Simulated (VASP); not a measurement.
# Eu: self-consistent run

Eu, I4/mmm (no. 139), 1 atom in the cell. LDA; PAW potentials Eu (PBE set).

What the run is for: stress.

## Input

INCAR:
```
SYSTEM = Eu
  ALGO = Normal
  EDIFF = 1E-8
  ENCUT = 720
  GGA = CA
  GGA_COMPAT = .FALSE.
  ISIF = 2
  ISMEAR = 2
  ISPIN = 2
  KPAR = 8
  LASPH = .TRUE.
  LCHARG = .FALSE.
  LMAXMIX = 6
  LORBIT = 11
  LREAL = .FALSE.
  LWAVE = .FALSE.
  MAGMOM = 7
  NBANDS = 32
  NELM = 200
  PREC = Accurate
  SIGMA = 0.05
```

KPOINTS:
```
Automatic mesh
0
Gamma
  16 16 16
  0 0 0
```

POSCAR:
```
Eu
1.0
   -2.3030000000      2.3030000000      2.3260300000
    2.3030000000     -2.3030000000      2.3260300000
    2.3030000000      2.3030000000     -2.3260300000
Eu
1
Direct
    0.0000000000      0.0000000000      0.0000000000
```

Commands:
```
cat potpaw_PBE.64/Eu/POTCAR > POTCAR
mpirun -np 8 vasp_std > vasp.out
```

## Result

- Pressure (GPa): -3.88
- Magnetisation (muB): 7.213
- Gap on the mesh (eV): 0.000
- Fermi level (eV): 1.311

VASP 6.6.1 took 435 s on 8 cores (Intel Xeon Platinum 8259CL @ 2.50GHz (Skylake/Cascade Lake)), a shared host.
